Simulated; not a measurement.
# Honeycomb AsSb monolayer in a perpendicular field

Wanted: the out-of-plane response of the honeycomb AsSb monolayer. A positive field points along +c.

Calculated with an electronic-structure code; plane-wave DFT, PBE-D3(BJ), built-in PAW, in the first sound run; inputs show where later runs differ.

## 1. The structure

The cell holds 2 atoms: 1 Sb and 1 As. Its edges and angles: a = 3.860 Å, b = 3.860 Å, c = 34.020 Å, α = 90.0°, β = 90.0°, γ = 120.0°. Vacuum lies along c.

## 2. Relaxing the slab

The starting cell is a guess, so the in-plane lattice and the atoms are relaxed first, with the slab cut off from its images along the normal.

Contents of input.yaml:

```yaml
crystal:
  lattice:
    - [3.86, 0.0, 0.0]
    - [-1.93, 3.3428580586, 0.0]
    - [0.0, 0.0, 34.0199999988]
  atoms:
    - { symbol: Sb, position: [0.6666666667, 0.3333333333, 0.4776601999] }
    - { symbol: As, position: [0.3333333333, 0.6666666667, 0.5223398001] }
  periodic: [true, true, false]
kpoints:
  mp_grid: { grid: [12, 12, 1] }
hamiltonian:
  xc: pbe
  dispersion: d3bj
scf:
  occupations: { method: fermi_dirac, width: 0.05 }
  convergence: { dr2_threshold: 1.0e-09 }
relax:
  f_tol: 0.004
  max_steps: 90
  cell: {}
output:
  write_potential: true
  write_density: true
  volumetric_format: npy
```

Run with:

```bash
> dft run input.yaml --threads 2 --pin off --max-ram 3072MiB --backend cpu --events-out ev --progress --plain --runs-dir out
```

Numbers of over 12 decimals in the logs are rounded to 6 here.

Log:

```text
Warning: relax.cell: scf.convergence.dr2_threshold = 1e-9 eV is looser than the 1.50704089538e-10 eV advised for a relaxation that steers and ends on the stress (1e-10 eV for each atom of the cell: 2, times the square of relax.cell.stress_2d_tol = 0.05 N/m over 11.5 Å (the atoms' height at the walk's start and 5 Å past either face), 4.340e-2 GPa, over a crystal's default 0.05). What an SCF threshold leaves in a stress goes as its square root, and in the free energy as the threshold itself, and one threshold admits the most on a small cell: [figures from the program's tests cut] Set scf.convergence.dr2_threshold to 1.50704089538e-10 eV or tighter. [rest of the remark cut]
Engine: dft, aarch64-unknown-linux-gnu
Pseudopotentials: kind: paw
Pseudopotential: Sb, paw, valence charge 15, recommended cutoff 420 eV (normal), Sb.paw
Pseudopotential: As, paw, valence charge 15, recommended cutoff 420 eV (normal), As.paw
Functional definition: PBE
  parameter kappa = 0.804
  parameter beta = 0.066725
  exchange = pbe_x(kappa = kappa, mu = beta*pi^2/3)
  correlation = pbe_c(beta = beta)
Crystal: 2 atoms, lattice volume = 438.975 Å³
Basis set: ecut = 420 eV, 8645 PW (Γ), exchange–correlation on 54×54×480 points (8 copies of the dense FFT grid, shifted against one another)
Bands: 19, of which v1, the nominal top of the filled ones, is band 15 counted from 1 (14 counted from 0)
Symmetry: 6 space group operations
Space group: P3m1 (ITA 156), of the structure as read, at distance tolerance 7.6e-5 Å
k-points: 19 of 144 (time reversal used)
Non-local potential: Sb, projectors of the file, l = 0: 2, l = 1: 2, l = 2: 2, l = 3: 2
Non-local potential: As, projectors of the file, l = 0: 2, l = 1: 2, l = 2: 3, l = 3: 1
PAW form: soft (Blöchl's): semilocal exchange-correlation on the pseudo side does not see the compensation charge
PAW one-centre angular grid: Sb, 590 points (default); XC on 64 Gauss nodes
PAW one-centre angular grid: As, 590 points (default); XC on 64 Gauss nodes
Initial density: superposition of atomic densities (neutral atoms: chi_scale 0, normalization atom), corrected by the library's trained network
Initial wavefunctions: pseudopotential atomic-orbital guess
Functional: x = pbe(κ = 0.804, μ = 0.219515), c = pbe(β = 0.066725)
SCF iter   1: F=—  HF=-11340.984023 eV  |F-HF|=—  |Δ(HF+E_count)|=         —  Δρ=1.13e-3  dr2=5.75e-2  ethr=1.77e-3  ⟨swp⟩=11.6  Hψ=2712  notcnv=0
preconditioner: auto → Resta (q_TF=auto, 1.745 Å⁻¹)  ε∞=1.4  [insulator: Δε(μ)=1.442 eV  Ē_g=8.524 eV  σ=0.050 eV  W_gap=1.00  n_scr=18 (ndim 8)  ℏωp=5.6 eV  f_vac=0.826  D(μ)=0.00/eV (n_scr^D=0)  ε∞_Penn≈1.4  vacuum switching on, ρ_ref=5.3e-3 e/Å³]
SCF iter   2: F=—  HF=-11341.006300 eV  |F-HF|=—  |Δ(HF+E_count)|=   2.23e-2  Δρ=2.33e-3  dr2=2.61e-1  ethr=1.92e-4  ⟨swp⟩=5.1  Hψ=1002  notcnv=0  recentre
SCF iter   3: F=—  HF=-11340.977000 eV  |F-HF|=—  |Δ(HF+E_count)|=   2.93e-2  Δρ=3.95e-4  dr2=1.46e-3  ethr=1.92e-4  ⟨swp⟩=4.1  Hψ=874  notcnv=0
SCF iter   4: F=—  HF=-11340.978593 eV  |F-HF|=—  |Δ(HF+E_count)|=   1.59e-3  Δρ=5.29e-4  dr2=1.90e-3  ethr=4.86e-6  ⟨swp⟩=3.9  Hψ=1010  notcnv=0
SCF iter   5: F=—  HF=-11340.978050 eV  |F-HF|=—  |Δ(HF+E_count)|=   5.43e-4  Δρ=2.29e-4  dr2=3.31e-4  ethr=4.86e-6  ⟨swp⟩=2.7  Hψ=626  notcnv=0
SCF iter   6: F=—  HF=-11340.977936 eV  |F-HF|=—  |Δ(HF+E_count)|=   1.14e-4  Δρ=3.57e-5  dr2=8.87e-6  ethr=1.10e-6  ⟨swp⟩=2.0  Hψ=587  notcnv=0
SCF iter   7: F=—  HF=-11340.977927 eV  |F-HF|=—  |Δ(HF+E_count)|=   9.39e-6  Δρ=1.52e-5  dr2=1.35e-6  ethr=2.96e-8  ⟨swp⟩=3.0  Hψ=721  notcnv=0
SCF iter   8: F=—  HF=-11340.977937 eV  |F-HF|=—  |Δ(HF+E_count)|=   1.04e-5  Δρ=2.25e-6  dr2=3.95e-8  ethr=4.49e-9  ⟨swp⟩=2.7  Hψ=592  notcnv=0
SCF iter   9: F=—  HF=-11340.977937 eV  |F-HF|=—  |Δ(HF+E_count)|=   1.13e-8  Δρ=4.35e-7  dr2=1.16e-9  ethr=1.32e-10  ⟨swp⟩=3.2  Hψ=726  notcnv=0
SCF iter  10: F=-11340.977937 eV  HF=-11340.977937 eV  |F-HF|=3.91e-10  |Δ(HF+E_count)|=  3.37e-10  Δρ=8.68e-8  dr2=6.23e-11  ethr=3.33e-12  ⟨swp⟩=11.6  Hψ=2437  notcnv=0
SCF 1 converged in 10 iterations: F = -11340.977937 eV  dr2 = 6.23e-11
  greatest PAW one-centre occupation: 0.999 electrons in one spin orbital (limit 2), on the As atom at site 1 (counted from 0), in its partial waves of l = 2
relax step   1: F+E_penalty+E_count = -11340.97793716 eV  Δ(F+E_penalty+E_count) = +0.000e0 eV  max|allowed force component| = 1.264e-1 eV/Å  Δτ_max = 0.0000 Å  P = -0.579 N/m  Ω = 438.975 Å³  fix = [c, alpha, beta]  reactions: c -0.000 N/m  (10 SCF iters, accepted)
Crystal: 2 atoms, lattice volume = 434.565 Å³
Basis set: ecut = 420 eV, 8477 PW (Γ), exchange–correlation on 54×54×480 points (8 copies of the dense FFT grid, shifted against one another)
Initial density: handed on by an earlier stage of this run
Initial wavefunctions: those handed on with the density
iter 1 solved again at ethr=5.26e-6 eV; its pass at ethr=3.10e-3 eV (dr2=1.58e-3 eV) is discarded
SCF iter   1: F=—  HF=-11340.978272 eV  |F-HF|=—  |Δ(HF+E_count)|=         —  Δρ=4.68e-4  dr2=1.27e-3  ethr=5.26e-6  ⟨swp⟩=2.9  Hψ=2522  notcnv=0
preconditioner: auto → Resta (q_TF=auto, 1.747 Å⁻¹)  ε∞=1.4  [insulator: Δε(μ)=1.538 eV  Ē_g=8.690 eV  σ=0.050 eV  W_gap=1.00  n_scr=18 (ndim 8)  ℏωp=5.6 eV  f_vac=0.825  D(μ)=0.00/eV (n_scr^D=0)  ε∞_Penn≈1.4  vacuum switching on, ρ_ref=5.5e-3 e/Å³]
SCF iter   2: F=—  HF=-11340.977918 eV  |F-HF|=—  |Δ(HF+E_count)|=   3.54e-4  Δρ=2.18e-4  dr2=1.56e-4  ethr=4.24e-6  ⟨swp⟩=3.2  Hψ=671  notcnv=0
SCF iter   3: F=—  HF=-11340.977911 eV  |F-HF|=—  |Δ(HF+E_count)|=   7.05e-6  Δρ=7.03e-5  dr2=7.96e-5  ethr=5.19e-7  ⟨swp⟩=2.7  Hψ=577  notcnv=0
SCF iter   4: F=—  HF=-11340.977924 eV  |F-HF|=—  |Δ(HF+E_count)|=   1.29e-5  Δρ=6.61e-5  dr2=1.98e-4  ethr=2.65e-7  ⟨swp⟩=2.7  Hψ=480  notcnv=0
SCF iter   5: F=—  HF=-11340.977902 eV  |F-HF|=—  |Δ(HF+E_count)|=   2.15e-5  Δρ=8.99e-6  dr2=4.96e-7  ethr=2.65e-7  ⟨swp⟩=2.2  Hψ=435  notcnv=0
SCF iter   6: F=—  HF=-11340.977922 eV  |F-HF|=—  |Δ(HF+E_count)|=   2.02e-5  Δρ=2.34e-6  dr2=3.53e-8  ethr=1.65e-9  ⟨swp⟩=3.7  Hψ=729  notcnv=0
SCF iter   7: F=—  HF=-11340.977922 eV  |F-HF|=—  |Δ(HF+E_count)|=   8.37e-9  Δρ=6.37e-7  dr2=1.42e-9  ethr=1.18e-10  ⟨swp⟩=3.2  Hψ=656  notcnv=0
SCF iter   8: F=-11340.977922 eV  HF=-11340.977922 eV  |F-HF|=1.93e-10  |Δ(HF+E_count)|=   1.66e-9  Δρ=1.34e-7  dr2=1.13e-10  ethr=3.33e-12  ⟨swp⟩=11.8  Hψ=2535  notcnv=0
SCF 2 converged in 8 iterations: F = -11340.977922 eV  dr2 = 1.13e-10
relax step   2: F+E_penalty+E_count = -11340.97792241 eV  Δ(F+E_penalty+E_count) = +1.475e-5 eV  max|allowed force component| = 2.865e-1 eV/Å  Δτ_max = 0.0162 Å  P = -0.005 N/m  Ω = 434.565 Å³  energy of the carried Pulay correction = +9.854e-5 eV  fix = [c, alpha, beta]  (8 SCF iters, rejected (line search))
Crystal: 2 atoms, lattice volume = 436.814 Å³
Basis set: ecut = 420 eV, 8573 PW (Γ), exchange–correlation on 54×54×480 points (8 copies of the dense FFT grid, shifted against one another)
iter 1 solved again at ethr=2.98e-6 eV; its pass at ethr=3.10e-3 eV (dr2=8.95e-4 eV) is discarded
SCF iter   1: F=—  HF=-11340.980635 eV  |F-HF|=—  |Δ(HF+E_count)|=         —  Δρ=3.47e-4  dr2=7.41e-4  ethr=2.98e-6  ⟨swp⟩=3.0  Hψ=2528  notcnv=0
preconditioner: auto → Resta (q_TF=auto, 1.746 Å⁻¹)  ε∞=1.4  [insulator: Δε(μ)=1.475 eV  Ē_g=8.617 eV  σ=0.050 eV  W_gap=1.00  n_scr=18 (ndim 8)  ℏωp=5.6 eV  f_vac=0.824  D(μ)=0.00/eV (n_scr^D=0)  ε∞_Penn≈1.4  vacuum switching on, ρ_ref=5.4e-3 e/Å³]
SCF iter   2: F=—  HF=-11340.980422 eV  |F-HF|=—  |Δ(HF+E_count)|=   2.12e-4  Δρ=1.66e-4  dr2=8.45e-5  ethr=2.47e-6  ⟨swp⟩=3.2  Hψ=620  notcnv=0
SCF iter   3: F=—  HF=-11340.980412 eV  |F-HF|=—  |Δ(HF+E_count)|=   1.04e-5  Δρ=5.04e-5  dr2=4.92e-5  ethr=2.82e-7  ⟨swp⟩=3.3  Hψ=674  notcnv=0
SCF iter   4: F=—  HF=-11340.980420 eV  |F-HF|=—  |Δ(HF+E_count)|=   8.12e-6  Δρ=5.41e-5  dr2=1.20e-4  ethr=1.64e-7  ⟨swp⟩=3.4  Hψ=523  notcnv=0  recentre
SCF iter   5: F=—  HF=-11340.980407 eV  |F-HF|=—  |Δ(HF+E_count)|=   1.30e-5  Δρ=1.26e-5  dr2=1.05e-6  ethr=1.64e-7  ⟨swp⟩=2.0  Hψ=399  notcnv=0
SCF iter   6: F=—  HF=-11340.980422 eV  |F-HF|=—  |Δ(HF+E_count)|=   1.47e-5  Δρ=3.90e-6  dr2=8.11e-8  ethr=3.49e-9  ⟨swp⟩=3.1  Hψ=555  notcnv=0
SCF iter   7: F=—  HF=-11340.980422 eV  |F-HF|=—  |Δ(HF+E_count)|=   3.87e-9  Δρ=1.21e-6  dr2=4.38e-9  ethr=2.70e-10  ⟨swp⟩=2.4  Hψ=614  notcnv=0
SCF iter   8: F=-11340.980422 eV  HF=-11340.980422 eV  |F-HF|=2.13e-10  |Δ(HF+E_count)|=   2.21e-9  Δρ=2.36e-7  dr2=1.84e-10  ethr=3.33e-12  ⟨swp⟩=11.5  Hψ=2470  notcnv=0
SCF 3 converged in 8 iterations: F = -11340.980422 eV  dr2 = 1.84e-10
relax step   3: F+E_penalty+E_count = -11340.98042158 eV  Δ(F+E_penalty+E_count) = -2.484e-3 eV  max|allowed force component| = 1.350e-2 eV/Å  Δτ_max = 0.0039 Å  P = -0.374 N/m  Ω = 436.814 Å³  energy of the carried Pulay correction = +4.815e-5 eV  fix = [c, alpha, beta]  reactions: c -0.000 N/m  (8 SCF iters, accepted)
[...]
relax step   4: F+E_penalty+E_count = -11340.98263574 eV  Δ(F+E_penalty+E_count) = -2.214e-3 eV  max|allowed force component| = 2.179e-2 eV/Å  Δτ_max = 0.0024 Å  P = -0.025 N/m  Ω = 431.215 Å³  energy of the carried Pulay correction = +1.741e-4 eV  fix = [c, alpha, beta]  reactions: c -0.000 N/m  (8 SCF iters, accepted)
[...]
relax step   5: F+E_penalty+E_count = -11340.98270179 eV  Δ(F+E_penalty+E_count) = -6.605e-5 eV  max|allowed force component| = 2.368e-3 eV/Å  Δτ_max = 0.0014 Å  P = +0.002 N/m  Ω = 430.497 Å³  energy of the carried Pulay correction = +1.903e-4 eV  fix = [c, alpha, beta]  reactions: c +0.000 N/m  (6 SCF iters, accepted)
Initial wavefunctions: pseudopotential atomic-orbital guess (no wavefunctions were taken with the density)
iter 1 solved again at ethr=7.87e-7 eV; its pass at ethr=3.10e-3 eV (dr2=2.36e-4 eV) is discarded
SCF iter   1: F=—  HF=-11340.982509 eV  |F-HF|=—  |Δ(HF+E_count)|=         —  Δρ=6.12e-6  dr2=2.98e-8  ethr=7.87e-7  ⟨swp⟩=5.5  Hψ=4113  notcnv=0
eigensolver tolerance schedule: the retry pair's looser diagonalisation over-reported the residual by 7913.43 of it (diagonalisation noise at an unbounded share of the residual, at the tolerance the schedule requests for it); recorded, not acted on — ethr = c·dr2/N_el stays at c = 1.0e-1
preconditioner: auto → Resta (q_TF=auto, 1.750 Å⁻¹)  ε∞=1.4  [insulator: Δε(μ)=1.402 eV  Ē_g=8.657 eV  σ=0.050 eV  W_gap=1.00  n_scr=18 (ndim 8)  ℏωp=5.7 eV  f_vac=0.824  D(μ)=0.00/eV (n_scr^D=0)  ε∞_Penn≈1.4  vacuum switching on, ρ_ref=5.4e-3 e/Å³]
SCF iter   2: F=—  HF=-11340.982512 eV  |F-HF|=—  |Δ(HF+E_count)|=   3.73e-6  Δρ=3.08e-6  dr2=1.66e-8  ethr=9.95e-11  ⟨swp⟩=4.9  Hψ=1084  notcnv=0
SCF iter   3: F=—  HF=-11340.982512 eV  |F-HF|=—  |Δ(HF+E_count)|=   2.90e-8  Δρ=1.90e-6  dr2=1.32e-7  ethr=5.53e-11  ⟨swp⟩=2.5  Hψ=667  notcnv=0  recentre
SCF iter   4: F=—  HF=-11340.982512 eV  |F-HF|=—  |Δ(HF+E_count)|=   1.35e-8  Δρ=6.93e-7  dr2=2.86e-9  ethr=5.53e-11  ⟨swp⟩=3.4  Hψ=547  notcnv=0
SCF iter   5: F=-11340.982512 eV  HF=-11340.982512 eV  |F-HF|=3.37e-10  |Δ(HF+E_count)|=  5.46e-11  Δρ=3.94e-7  dr2=1.62e-10  ethr=3.33e-12  ⟨swp⟩=13.7  Hψ=3067  notcnv=0
SCF 6 converged in 5 iterations: F = -11340.982512 eV  dr2 = 1.62e-10
relax step   6: F+E_penalty+E_count = -11340.98251235 eV  Δ(F+E_penalty+E_count) = +1.894e-4 eV  max|allowed force component| = 2.410e-3 eV/Å  Δτ_max = 0.0000 Å  P = +0.002 N/m  Ω = 430.497 Å³  fix = [c, alpha, beta]  reactions: c +0.000 N/m  stress off target by 2.41e-3 N/m on what of the cell is left free  SCF on the basis re-selected at this cell (its energy is not comparable with the rows above)  (5 SCF iters)
basis re-selected at this cell: Δ(F+E_penalty+E_count) = +1.894e-4 eV, ΔP = +0.000 N/m vs the last step (what re-selecting the basis moved, of the pressure what is left beyond the Pulay correction that the steps carried, after the strain that the cell walked since its last selection, with what the two solves' SCF thresholds leave and, on support functions, any second-order correction that the steps lacked; it is no m [...]
WARN: The output density's exchange-correlation potential varies sharply where the density is thin. Do not read a vacuum level from v_tot or v_xc, or from such a field of the output density. On a cell that repeats whose density bears no net charge and no dipole along the vacuum's axis use v_es (v_loc + v_h of the components); under efield.dipole_correction with no amplitude use v_es + v_field, which holds any externa [...]
SCF converged after 5 iterations
Free energy (F): -11340.982512 eV
Harris-Foulkes:  -11340.982512 eV  (|F-HF|=3.37e-10)
Internal energy: -11340.982512 eV  (E = F + TS)
E sigma→0 (E₀):  -11340.982512 eV
Entropy (-TS):   -0.000000 eV (-0.000 meV/atom)
Fermi energy:    -4.364136 eV
--- Per-component energies (eV) ---
  E_band       = -835.306283
  E_kinetic    = 308.728141
  E_local      = -51470.343446  (includes V_loc(G=0)·N_el)
  E_nonlocal   = -308.527698
  E_hartree    = 25535.268547
  E_xc         = -216.900201
  E_vxc        = -174.285116  (∫ρ·V_xc dr)
  E_paw        = -6409.917127  (= ΣΔE_a)
  E_vpaw       = -261.415692  (= ΣTr[D̂ρ^β])
  E_aug_tail   = 0.000007  (compensation charges beyond the density's cutoff)
  E_ewald      = 21221.158621
  E_disp       = -0.449357  (pairwise vdW)
  E_smearing   = -0.000000  (= −TS)
  E_closure    = -0.000000  (closes the sum)
  Σ components = -11340.982512   (vs F -11340.982512, Δ=0.00e0)
--- Forces (eV/Å), atoms counted from 1 ---
  atom   1  Sb    -0.00000000     0.00000000    -0.00240856
  atom   2  As     0.00000000    -0.00000000     0.00241101
  max |Σ_I F_I| component: 2.45e-6 eV/Å
--- 2D stress c σ (N/m, compression-positive) ---
        0.002413      -0.000000       0.000000
       -0.000000       0.002413       0.000000
        0.000000       0.000000       0.000000
  P = ½ c Tr σ = 0.0024 N/m
--- Band table (eV; the first three rows and the last of 19) ---
  k-point 0: bands = [... 11 lower, -11.8760, -5.7525, -5.0378, -5.0378, -3.2153, -1.7086, -1.7086, -0.6265]
  k-point 1: bands = [... 11 lower, -11.8603, -5.8309, -5.7068, -5.2190, -2.6635, -1.8790, -1.5384, -0.5068]
  k-point 2: bands = [... 11 lower, -11.8506, -7.0269, -5.6280, -5.6192, -2.9487, -1.3816, -1.2114, -0.1841]
  k-point 18: bands = [... 11 lower, -13.5430, -9.0254, -7.1772, -6.8089, -3.4347, -1.3743, -0.6611, 2.2637]
  the weakly bound empty levels are not read free of the cell's end (no_gap_told)
--- Relaxed structure (5 steps of the walk, 4 accepted, 1 SCFs on fresh bases) ---
  F+E_penalty+E_count = -11340.98251235 eV   max|allowed force component| = 2.410e-3 eV/Å   (the final SCF, on the basis selected at the relaxed cell)
  cell:  # Å, volume = 430.4972 Å³
    - [3.822546, -1.3860834150052022e-18, 0]
    - [-1.911273, 3.310422, 0]
    - [0, 0, 34.0199999988]
  atoms:
    - { symbol: Sb, position: [0.666667, 0.333333, 0.477662] }
    - { symbol: As, position: [0.333333, 0.666667, 0.522338] }
```

Run time: 44 s. Hardware: 2 threads of Arm Neoverse V1, shared host; peak memory 0.64 GiB.

The steps of the relaxation:

```csv
step,energy less that of the first step (eV),largest force component (eV/Å),volume (Å³)
1,0.0000,0.1264,438.97
2,0.0000,0.2865,434.56
3,-0.0025,0.0135,436.81
4,-0.0047,0.0218,431.22
5,-0.0048,0.0024,430.50
6*,-0.0046,0.0024,430.50
```

Relaxation steps marked * repeat the geometry before them on a plane-wave basis chosen anew for their cell, so energy and pressure can jump there. Relaxation step 2 was tried and not accepted.

The run keeps the 6 symmetry operations that it works with, so distortions that break them were not tested.

```csv
cell as run,before,after,change
a (Å),3.860,3.823,-1.0 %
b (Å),3.860,3.823,-1.0 %
```

The relaxed structure:

```xyz
2
Lattice="3.8225 0.0000 0.0000 -1.9113 3.3104 0.0000 0.0000 0.0000 34.0200" Properties=species:S:1:pos:R:3
Sb    1.9113    1.1035   16.2501
As    0.0000    2.2069   17.7699
```

The lattice constant a goes from 3.860 to 3.823 Å.

[end of part 1 of 4]

[Logs are printed without paths, hosts, clocks, repeated set-up lines and the standing remarks that a program may print on its own settings, such as how far it seeks lower states.]

[Hosts, paths, dates, database ids (printed as entryN), source tags and the programs' standing remarks are cut or masked in the printed files.]

[Maps of the electrostatic potential energy from the program leave out the sawtooth potential of an applied field or a dipole correction, so their vacuum need not be flat; planar profiles and work functions include it.]
